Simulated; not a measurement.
## Mg started on a Li site and a Cl vacancy, 7.60 Å apart on the ideal sites in rocksalt LiCl, 63 atoms, charge 0

Computed with DFT, PBEsol, PAW, plane waves.

Command:

```sh
dft run in.yaml --threads 8 --pin off --max-ram 118750MiB --runs-dir r --events-out ev --progress --plain --backend cuda --devices 0,
```

The input less its lattice and atoms:

```yaml
crystal:
  symmetry: { detect: false }
kpoints:
  mp_grid: { grid: [1, 1, 1], shift: [0.25, 0.25, 0.25] }
hamiltonian:
  xc: pbesol
scf:
  occupations: { method: fermi_dirac, width: 0.01 }
relax:
  f_tol: 0.03
  max_steps: 80
  escape_saddle: false
  adjacent_minimum: "off"
output:
  forces: true
  eigenvalues: true
  populations: true
```

Start:

```xyz
63
Lattice="10.1327 0.0000 0.0000 0.0000 10.1327 0.0000 0.0000 0.0000 10.1327" Properties=species:S:1:pos:R:3 pbc="T T T"
Cl    2.5520    0.0249    5.0723
Cl    2.5421    5.0462   10.0909
Cl    2.5015    5.0570    5.0544
Cl    7.6113   10.1111   10.1316
Cl    7.6387   10.1223    5.0505
Cl    7.6007    5.1001    0.0249
Cl    7.5844    5.0749    5.0942
Cl    0.0077    2.5267   10.1298
Cl    0.0004    2.5277    5.0769
Cl   10.0982    7.5651   10.1130
Cl    0.0075    7.6089    5.0703
Cl    5.0291    2.5449    0.0017
Cl    5.0778    2.5515    5.1037
Cl    5.0948    7.5913   10.1298
Cl    5.0667    7.5845    5.0306
Cl    0.0196   10.1287    2.5490
Cl    0.0225   10.1281    7.6194
Cl    0.0087    5.0689    2.5448
Cl   10.1270    5.0656    7.5904
Cl    5.0817    0.0356    2.5501
Cl    5.0335   10.1262    7.6070
Cl    5.0709    5.0798    2.5205
Cl    5.0988    5.0582    7.6167
Cl    2.4975    2.5511    2.4966
Cl    2.5129    2.5424    7.5819
Cl    2.5095    7.6044    2.5227
Cl    2.5181    7.6425    7.5712
Cl    7.6248    2.5199    2.5528
Cl    7.6024    2.5401    7.5813
Cl    7.5941    7.5842    2.5429
Cl    7.5939    7.5942    7.5983
Li   10.1316    0.0117    0.0090
Li   10.1313   10.1150    5.0497
Li   10.1214    5.0705    0.0018
Li   10.1263    5.0740    5.1214
Li    5.0636   10.1197    0.0210
Li    5.0937   10.1261    5.0443
Li    5.0861    5.0887    0.0325
Li    2.5098    2.5338    0.0172
Li    2.5144    2.5287    5.0565
Li    2.5461    7.6234   10.1022
Li    2.5407    7.6304    5.0678
Li    7.5686    2.5393    0.0194
Li    7.6080    2.5433    5.0729
Li    7.6035    7.6073   10.1157
Li    7.6180    7.5700    5.0529
Li    2.5176    0.0249    2.5439
Li    2.5229    0.0276    7.5844
Li    2.5301    5.0424    2.5158
Li    2.5104    5.0923    7.6050
Li    7.6199    0.0317    2.5234
Li    7.5957   10.1115    7.6538
Li    7.5774    5.1076    2.5383
Li    7.5777    5.0834    7.5892
Li    0.0422    2.5405    2.5123
Li    0.0280    2.5473    7.6188
Li   10.1176    7.6357    2.5109
Li   10.1081    7.5854    7.5757
Li    5.0883    2.5663    2.5266
Li    5.0649    2.5565    7.6269
Li    5.0890    7.5973    2.5807
Li    5.0587    7.5823    7.6054
Mg    5.0672    5.0135    5.0613
```

Steps:

```json
{"step": "start", "energy less the first (eV)": "0.000", "largest force component (eV/Å)": "0.482"}
{"step": "1", "energy less the first (eV)": "-0.799", "largest force component (eV/Å)": "0.320"}
{"step": "2", "energy less the first (eV)": "-0.887", "largest force component (eV/Å)": "0.796"}
{"step": "3", "energy less the first (eV)": "-1.065", "largest force component (eV/Å)": "0.148"}
{"step": "4", "energy less the first (eV)": "-1.083", "largest force component (eV/Å)": "0.087"}
{"step": "5", "energy less the first (eV)": "-1.093", "largest force component (eV/Å)": "0.008"}
```

A structure on the way, about -0.89 eV from the start:

```xyz
63
Lattice="10.1327 0.0000 0.0000 0.0000 10.1327 0.0000 0.0000 0.0000 10.1327" Properties=species:S:1:pos:R:3 pbc="T T T"
Cl    2.5539    0.0071    5.0651
Cl    2.5537    5.0613    0.0004
Cl    2.6759    5.0637    5.0677
Cl    7.5907    0.0018    0.0039
Cl    7.5785    0.0013    5.0655
Cl    7.5755    5.0679   10.1311
Cl    7.4667    5.0744    5.0658
Cl   10.1061    2.5732   10.1316
Cl   10.1236    2.5702    5.0672
Cl   10.1001    7.5619   10.1290
Cl   10.1249    7.5684    5.0706
Cl    5.0967    2.6022   10.1304
Cl    5.0772    2.6873    5.0707
Cl    5.0898    7.5392    0.0106
Cl    5.0710    7.4523    5.0556
Cl   10.1051    0.0035    2.5682
Cl   10.1058    0.0024    7.5626
Cl   10.1193    5.0670    2.5709
Cl   10.1175    5.0702    7.5605
Cl    5.0943    0.0041    2.6037
Cl    5.0905    0.0076    7.5337
Cl    5.0751    5.0620    2.6723
Cl    5.0784    5.0720    7.4565
Cl    2.5468    2.5853    2.5827
Cl    2.5476    2.5815    7.5544
Cl    2.5497    7.5518    2.5803
Cl    2.5493    7.5498    7.5504
Cl    7.5850    2.5612    2.5578
Cl    7.5853    2.5597    7.5770
Cl    7.5866    7.5788    2.5596
Cl    7.5807    7.5832    7.5743
Li    0.2942    0.0148   10.1260
Li    0.0189   10.1317    5.0642
Li    0.0243    5.0710    0.0020
Li    0.0243    5.0692    5.0740
Li    4.7517   10.1317    0.0054
Li    5.0406   10.1262    5.0683
Li    5.0364    5.0728    0.0123
Li    2.5259    2.2199    0.0056
Li    2.4816    2.4536    5.0711
Li    2.5210    7.9377   10.1322
Li    2.4876    7.6962    5.0654
Li    7.6148    2.4962    0.0017
Li    7.6563    2.4659    5.0702
Li    7.6065    7.6437   10.1296
Li    7.6568    7.6733    5.0623
Li    2.5136    0.0038    2.2222
Li    2.5240    0.0104    7.9109
Li    2.4788    5.0695    2.4477
Li    2.4763    5.0653    7.6913
Li    7.6133    0.0156    2.4950
Li    7.6092    0.0031    7.6536
Li    7.6522    5.0806    2.4568
Li    7.6420    5.0723    7.6659
Li    0.0323    2.5063    2.4965
Li    0.0294    2.5070    7.6348
Li    0.0298    7.6424    2.4946
Li    0.0192    7.6341    7.6299
Li    5.0486    2.4628    2.4533
Li    5.0440    2.4719    7.6750
Li    5.0497    7.6748    2.4777
Li    5.0400    7.6822    7.6868
Mg    5.0628    5.0604    5.0645
```

End:

```xyz
63
Lattice="10.1327 0.0000 0.0000 0.0000 10.1327 0.0000 0.0000 0.0000 10.1327" Properties=species:S:1:pos:R:3 pbc="T T T"
Cl    2.5510    0.0035    5.0678
Cl    2.5505    5.0670    0.0013
Cl    2.5857    5.0697    5.0663
Cl    7.5793    0.0035    0.0011
Cl    7.5815    0.0043    5.0668
Cl    7.5810    5.0702    0.0006
Cl    7.5465    5.0715    5.0682
Cl   10.1175    2.5604    0.0008
Cl   10.1270    2.5636    5.0672
Cl   10.1173    7.5783   10.1326
Cl   10.1272    7.5767    5.0670
Cl    5.0845    2.5759    0.0018
Cl    5.0750    2.5912    5.0677
Cl    5.0812    7.5662    0.0021
Cl    5.0733    7.5489    5.0658
Cl   10.1173    0.0035    2.5573
Cl   10.1162    0.0024    7.5754
Cl   10.1269    5.0701    2.5602
Cl   10.1265    5.0704    7.5741
Cl    5.0830    0.0049    2.5728
Cl    5.0831    0.0041    7.5628
Cl    5.0747    5.0703    2.5882
Cl    5.0745    5.0725    7.5470
Cl    2.5444    2.5631    2.5598
Cl    2.5448    2.5624    7.5757
Cl    2.5443    7.5783    2.5585
Cl    2.5429    7.5772    7.5741
Cl    7.5888    2.5538    2.5507
Cl    7.5889    2.5537    7.5839
Cl    7.5885    7.5857    2.5514
Cl    7.5881    7.5870    7.5841
Li    0.3197    0.0056   10.1326
Li    0.0509    0.0042    5.0662
Li    0.0502    5.0700    0.0010
Li    0.0184    5.0696    5.0675
Li    4.7392    0.0062    0.0009
Li    5.0206    0.0036    5.0684
Li    5.0202    5.0708    0.0011
Li    2.5191    2.1931    0.0022
Li    2.4733    2.4305    5.0674
Li    2.5178    7.9513    0.0007
Li    2.4732    7.7092    5.0657
Li    7.6137    2.4766    0.0005
Li    7.6593    2.4600    5.0671
Li    7.6111    7.6637    0.0017
Li    7.6600    7.6809    5.0683
Li    2.5183    0.0064    2.1906
Li    2.5172    0.0046    7.9448
Li    2.4720    5.0721    2.4284
Li    2.4727    5.0704    7.7077
Li    7.6131    0.0037    2.4743
Li    7.6113    0.0048    7.6602
Li    7.6592    5.0696    2.4568
Li    7.6593    5.0704    7.6775
Li    0.0198    2.5044    2.5010
Li    0.0216    2.5049    7.6332
Li    0.0201    7.6363    2.5023
Li    0.0185    7.6348    7.6309
Li    5.0478    2.4602    2.4574
Li    5.0463    2.4592    7.6778
Li    5.0468    7.6806    2.4573
Li    5.0471    7.6834    7.6809
Mg    5.0579    5.0694    5.0678
```

The run converged.

Time: 6.3 s of wall time on one NVIDIA GB300 with 8 processor threads, on a host shared with other runs; peak host memory 1.8 GiB.

Task: How much energy did the relaxation gain, and which atom moved most?

Result: 1.09 eV in 5 steps, from a start with small random displacements; atom 48 (Li) moved 0.36 Å, the median atom 0.06 Å (drift of the whole cell removed).

The one k point has no symmetry partners, which can distort the end along one axis.
